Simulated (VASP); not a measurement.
## AlAs in VASP 6.6.1, single-point calculation

INCAR

```
LREAL = .FALSE.
NELM = 70
IBRION = -1
LWAVE = .FALSE.
ISMEAR = -1
LASPH = .TRUE.
EDIFF = 1E-7
PREC = Accurate
LCHARG = .FALSE.
SIGMA = 0.02
ISIF = 2
GGA = PE
NSW = 0
ENCUT = 35
NBANDS = 11
```

KPOINTS

```
KPOINTS created by Atomic Simulation Environment
0
Gamma
8 8 8
0 0 0
```

POSCAR

```
Al As
 1.0000000000000000
     0.0000000000000000    2.8957031304999998    2.7837825604000002
     2.8957031304999998    0.0000000000000000    2.7837825604000002
     2.8957031304999998    2.8957031304999998    0.0000000000000000
 Al  As
   1   1
Cartesian
  0.0000000000000000  0.0000000000000000  0.0000000000000000
  1.4478515652499997  1.4478515652499997  1.3918912801999999
```

The recommended PBE PAW datasets give the neutral cell 8 valence electrons.

Command

```
mpirun -np 1 vasp_std
```

OSZICAR

```
N       E                     dE             d eps       ncg     rms          rms(c)
```

Standard output (part)

```
POSCAR found type information on POSCAR AlAs
 POSCAR found :  2 types and       2 ions
 LDA part: xc-table for (Slater+PW92), standard interpolation
 POSCAR, INCAR and KPOINTS ok, starting setup
 WAVECAR not read
 entering main loop
|     EEEEEEE  RRRRRR   RRRRRR   OOOOOOO  RRRRRR      ###     ###     ###     |
|     E        R     R  R     R  O     O  R     R     ###     ###     ###     |
|     E        R     R  R     R  O     O  R     R     ###     ###     ###     |
|     EEEEE    RRRRRR   RRRRRR   O     O  RRRRRR       #       #       #      |
|     E        R    R   R    R   O     O  R    R      ###     ###     ###     |
|     EEEEEEE  R     R  R     R  OOOOOOO  R     R     ###     ###     ###     |
|     EDDAV: Call to ZHEGV failed. Returncode = 13 2 16                       |
|       ---->  I REFUSE TO CONTINUE WITH THIS SICK JOB ... BYE!!! <----       |
```

VASP stopped with an error.

Task: Why shouldn't this run be trusted?

Result: Cutoff far too low. VASP stopped with an error.

Timing: the VASP run behind this (2 atoms in its input) lasted 1 s of wall time on one MPI rank of Intel Xeon Platinum 8488C. The host was shared, so the time is rough.
